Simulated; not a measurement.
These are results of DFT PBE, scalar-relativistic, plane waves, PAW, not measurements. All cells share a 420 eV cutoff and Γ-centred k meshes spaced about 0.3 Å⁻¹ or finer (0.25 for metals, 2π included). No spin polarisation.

All energies are static (0 K, no zero-point motion).

Two relaxed structures of GeAs2:

A.

```
Ge As
1.0
     3.77720    0.00000    0.00000
    -1.88860    3.27115    0.00000
     0.00000    0.00000   12.56939
Ge As
2 4
Direct
  0.00000 0.00000 0.09862
  0.00000 0.00000 0.90138
  0.33333 0.66667 0.19031
  0.66667 0.33333 0.80970
  0.33333 0.66667 0.55328
  0.66667 0.33333 0.44672
```

B.

```
Ge As
1.0
     5.26732    0.00000    0.00000
     0.00000    5.26732    0.00000
     0.00000    0.00000    5.62394
Ge As
2 4
Direct
  0.50000 0.50000 0.00000
  0.00000 0.00000 0.00000
  0.83376 0.33376 0.27321
  0.66624 0.83376 0.72679
  0.16624 0.66624 0.27321
  0.33376 0.16624 0.72679
```

Question: Which is lower in energy, and by how much?

Answer: B is lower, by 36 meV/atom. A has space group P-3m1 (No. 164), 25.9 Å³/atom and no gap on its mesh; B has space group P-42_1m (No. 113), 26.0 Å³/atom and a gap of 1.06 eV. Counting As atoms around Ge (those within 1.25 times the shortest such distance or 1.15 times the sum of covalent radii), A has Ge 3 and B has Ge 4. A holds Ge–Ge pairs (shortest 2.48 Å) and As–As nets (shortest 2.56 Å); B holds As–As pairs (shortest 2.48 Å). In A, around Ge lie 3 As at 2.47 Å and 1 Ge at 2.48 Å; As on its first site has 3 Ge at 2.47 Å; around As on its second site lie 3 As at 2.56 Å. In B, Ge is surrounded by 4 As at 2.49 Å; As is surrounded by 1 As at 2.48 Å and 2 Ge at 2.49 Å. Both come from trial cells of a structure search.

Weakly bound directions are ill-defined at this level, which has no dispersion term (P-3m1, P-42_1m), and this can change margins and order among such cells. Kohn–Sham gaps at this level usually fall short of measured ones. With atoms moved at random, B came back. A had no clear such test and can be a saddle point.

Wall time of the runs, where recorded: PBE cell relaxation (2 runs, 6 atoms), 2.9 to 4.1 min each on one thread; PBE phonon run, 5.3 min on 3 threads. They ran on Intel Xeon at 2.7 GHz. Launch command of the longest: `dft run input.yaml --threads 3 --pin off --max-ram 7680MiB --backend cpu --events-out ev --progress --plain --runs-dir out`. This isn't a like-for-like benchmark. The hosts were shared with other jobs. The program was a development build.
